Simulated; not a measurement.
# Equation of state of lutetium, diamond

Method: DFT, revPBE, plane waves (420 eV) with PAW, scalar-relativistic. The PAW files were generated under PBE, with cores re-solved for the functional.

The cell is scaled uniformly from the relaxed one, with fractional coordinates and shape fixed. Energies are extrapolated to zero smearing, pressures are those at the given smearing. Magnetic state: spin not included.

| V (Å³/atom) | E − E₀ (meV/atom) | P (GPa) |
| --- | --- | --- |
| 46.800 | 29.4 | 1.73 |
| 48.928 | 11.9 | 1.11 |
| 51.055 | 2.4 | 0.54 |
| 53.182 | 0.1 | 0.04 |
| 55.310 | 4.1 | -0.40 |
| 57.437 | 13.9 | -0.80 |
| 59.564 | 28.7 | -1.13 |

Problem. Fit a third-order Birch-Murnaghan equation.

Solution. V₀ = 52.86 Å³/atom, B₀ = 12.2 GPa, B₀′ = 1.9.

Timing: 7 timed runs behind this (revPBE equation of state; inputs of 2 atoms) took 1.5 to 2.1 s of wall time each (median 2 s), on 2 threads (processor not recorded). The program was a development build.
